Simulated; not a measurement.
Level of theory: DFT PBE, scalar-relativistic, plane waves, PAW. All cells share a 420 eV cutoff and Γ-centred k meshes spaced at most about 0.3 Å⁻¹ (about 0.25 or finer for metals, 2π included). Cells run with spin keep no moment; the others have no spin polarisation.

These are static total energies at zero pressure.

Two forms of CrC5 were relaxed alike.

1.

```
Cr C
1.0
     2.49488    0.00000    0.00000
    -1.24744    2.16063    0.00000
     0.00000    0.00000   21.17075
Cr C
2 10
Direct
  0.00000 0.00000 0.88448
  0.00000 0.00000 0.11553
  0.66667 0.33333 0.39718
  0.33333 0.66667 0.39718
  0.33333 0.66667 0.60282
  0.66667 0.33333 0.60282
  0.33333 0.66667 0.79262
  0.66667 0.33333 0.79262
  0.33333 0.66667 0.00000
  0.66667 0.33333 0.00000
  0.66667 0.33333 0.20738
  0.33333 0.66667 0.20738
```

2.

```
Cr C
1.0
     2.48577    0.00000    0.00000
     1.22164    2.16486    0.00000
     0.40376    0.01416   23.23040
Cr C
2 10
Direct
  0.74644 0.73304 0.54400
  0.29251 0.26568 0.45604
  0.99160 0.97983 0.81556
  0.65782 0.64604 0.81556
  0.31931 0.33563 0.99995
  0.65312 0.66944 0.99994
  0.96376 0.01954 0.18442
  0.29755 0.35333 0.18443
  0.41475 0.41468 0.63117
  0.74748 0.74791 0.63448
  0.62420 0.58406 0.36888
  0.29147 0.25082 0.36557
```

Question: Which would you expect to be lower, and how large is the difference?

Answer: Cell 2 is lower, by 0.31 eV/atom. Cell 1 has space group P6/mmm (No. 191), 9.5 Å³/atom and no gap on its mesh; cell 2 has space group P1 (No. 1), 10.4 Å³/atom and no gap. Counting C atoms around Cr (those within 1.25 times the shortest such distance or 1.15 times the sum of covalent radii, 1.27 where that leaves under three; a plus sign parts nearer from farther groups), cell 1 has Cr 6+6 and cell 2 has Cr 1+3. Cell 1 and cell 2 both hold C–C nets. Even the lower one lies +0.16 eV/atom against the reference forms of the elements (uncorrected), so neither is stable at this level. Origin: cell 1, invented; cell 2, invented, then shaken at random and relaxed again.

Weakly bound directions are ill-defined at this level, which has no dispersion term (P6/mmm, P1), and this can change margins and order among such cells. A magnetic state wasn't ruled out in cells without spin, among them P1. Cells relaxed within their symmetry can be saddle points.
